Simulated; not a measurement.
# BN: a single-point run

The task is a single-point run on BN. The structure is shown as the input types it.

Method: density functional or hybrid calculation with the settings of its input, plane waves.

2 further runs of the same task are left out: 2 that didn't finish.

**1. Starting point**

The structure is cubic, space group F-43m (No. 216). Conventional cell: a = 3.610 Å, b = 3.610 Å, c = 3.610 Å, α = 90.00°, β = 90.00°, γ = 90.00°. Around B (site symmetry -43m) lie 4 N at 1.56 Å. N (site symmetry -43m) has 4 B at 1.56 Å as nearest neighbours.

As a file:

```cif
data_structure
_symmetry_space_group_name_H-M 'F-43m'
_symmetry_Int_Tables_number 216
_cell_length_a 3.6097
_cell_length_b 3.6097
_cell_length_c 3.6097
_cell_angle_alpha 90.000
_cell_angle_beta 90.000
_cell_angle_gamma 90.000
_cell_volume 47.03
loop_
_atom_site_label
_atom_site_type_symbol
_atom_site_symmetry_multiplicity
_atom_site_Wyckoff_symbol
_atom_site_fract_x
_atom_site_fract_y
_atom_site_fract_z
_atom_site_occupancy
B1 B 4 a 0.00000 0.00000 0.00000 1
N1 N 4 d 0.25000 0.25000 0.75000 1
```

**2. Input and run**

File input.yaml:

```yaml
crystal:
  lattice:
    - [0.0, 1.8048254497, 1.8048254497]
    - [1.8048254497, 0.0, 1.8048254497]
    - [1.8048254497, 1.8048254497, 0.0]
  atoms:
    - { symbol: B, position: [0.0, 0.0, 0.0] }
    - { symbol: "N", position: [0.25, 0.25, 0.25] }
kpoints:
  mp_grid: { grid: [8, 8, 8] }
hamiltonian:
  xc: r2scan
scf:
  occupations: { method: methfessel_paxton, width: 4 }
  n_extra_bands: 4
output:
  forces: true
  stress: true
  eigenvalues: true
```

Command:

```bash
$ dft run input.yaml --threads 4 --pin off --max-ram 3686MiB --backend cpu --events-out ev --progress --plain --runs-dir out
```

Q: Will this input give a usable result? If not, why, and what should change?

This run ends as converged. Convergence says nothing about whether the input makes sense.

In the input, scf.occupations.width is 4. Occupations are smeared over electronvolts, wider than many features of the bands.

The test: set scf.occupations.width to 0.2.

Time and hardware: two timed runs behind this (inputs of 2 atoms) took 1.3 s of wall time each, on 4 threads (processor not recorded). The program was a development build.
